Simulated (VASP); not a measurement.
## Mg2Sn in VASP 6.6.1, single-point calculation

INCAR

```
NSW = 0
ISPIN = 2
NBANDS = 16
EDIFF = 1E-7
ENCUT = 520
LREAL = .FALSE.
LCHARG = .FALSE.
IBRION = -1
ISMEAR = -1
SIGMA = 0.02
PREC = Accurate
LASPH = .TRUE.
GGA = RP
NELM = 84
LWAVE = .FALSE.
MAGMOM = -0.5 0.5 0.5
ISIF = 2
```

KPOINTS

```
KPOINTS created by Atomic Simulation Environment
0
Gamma
6 6 6
0 0 0
```

POSCAR

```
Sn Mg
 1.0000000000000000
     0.1351974113000000    3.3799352820999999    3.3799352820999999
     3.3799352820999999    0.1351974113000000    3.3799352820999999
     3.3799352820999999    3.3799352820999999    0.1351974113000000
 Sn  Mg
   1   2
Cartesian
 -0.0000000000000000  0.0000000000000000 -0.0000000000000000
  1.7032737267218507  1.7032737267218510  1.7032737267218510
  5.1917942487781508  5.1917942487781508  5.1917942487781499
```

The recommended PBE PAW datasets give the neutral cell 18 valence electrons.

Command

```
mpirun -np 1 vasp_std
```

Q: Predict the outcome of this run.

A: It converged. Results: pressure 5.6 GPa; largest force 0.05 eV/Å; magnetic moment of the cell 0.00 μB.

OSZICAR

```
N       E                     dE             d eps       ncg     rms          rms(c)
DAV:   1     0.970210926511E+02    0.97021E+02   -0.81534E+03  2048   0.115E+03
DAV:   2     0.100681841919E+01   -0.96014E+02   -0.93164E+02  2232   0.304E+02
DAV:   3    -0.646799998743E+01   -0.74748E+01   -0.74532E+01  2680   0.749E+01
DAV:   4    -0.665493539560E+01   -0.18694E+00   -0.18691E+00  2408   0.127E+01
DAV:   5    -0.666273224155E+01   -0.77968E-02   -0.77968E-02  3064   0.239E+00    0.430E+00
DAV:   6    -0.655679849991E+01    0.10593E+00   -0.26125E-01  2448   0.285E+00    0.221E+00
DAV:   7    -0.651443795723E+01    0.42361E-01   -0.14630E-01  2520   0.255E+00    0.137E+00
DAV:   8    -0.651579497017E+01   -0.13570E-02   -0.25387E-02  2520   0.131E+00    0.500E-01
DAV:   9    -0.651709309822E+01   -0.12981E-02   -0.27072E-03  2488   0.488E-01    0.279E-01
DAV:  10    -0.651766565818E+01   -0.57256E-03   -0.85157E-04  2296   0.251E-01    0.627E-02
DAV:  11    -0.651779617601E+01   -0.13052E-03   -0.25586E-04  2288   0.146E-01    0.173E-02
DAV:  12    -0.651783124449E+01   -0.35068E-04   -0.46292E-05  2392   0.514E-02    0.112E-02
DAV:  13    -0.651784313351E+01   -0.11889E-04   -0.12233E-05  2208   0.188E-02    0.675E-03
DAV:  14    -0.651784695283E+01   -0.38193E-05   -0.71914E-06  2176   0.140E-02    0.265E-03
DAV:  15    -0.651784716310E+01   -0.21027E-06   -0.41216E-07  2664   0.556E-03    0.824E-04
DAV:  16    -0.651784722520E+01   -0.62092E-07   -0.51045E-08  1720   0.139E-03
   1 F= -.65178472E+01 E0= -.65176176E+01  d E =-.459158E-03  mag=     0.0000
```

Standard output (part)

```
POSCAR found type information on POSCAR SnMg
 POSCAR found :  2 types and       3 ions
 LDA part: xc-table for (Slater+PW92), standard interpolation
 POSCAR, INCAR and KPOINTS ok, starting setup
 WAVECAR not read
 entering main loop
```

On sound settings PBE gives a gap of -0.42 eV on its mesh and a pressure of 4.2 GPa for the intended cell.

Cost: the VASP run behind this (3 atoms in its input) took 64 s of wall time on one MPI rank of Intel Xeon Platinum 8488C. The host was shared with other jobs, which can slow a run.
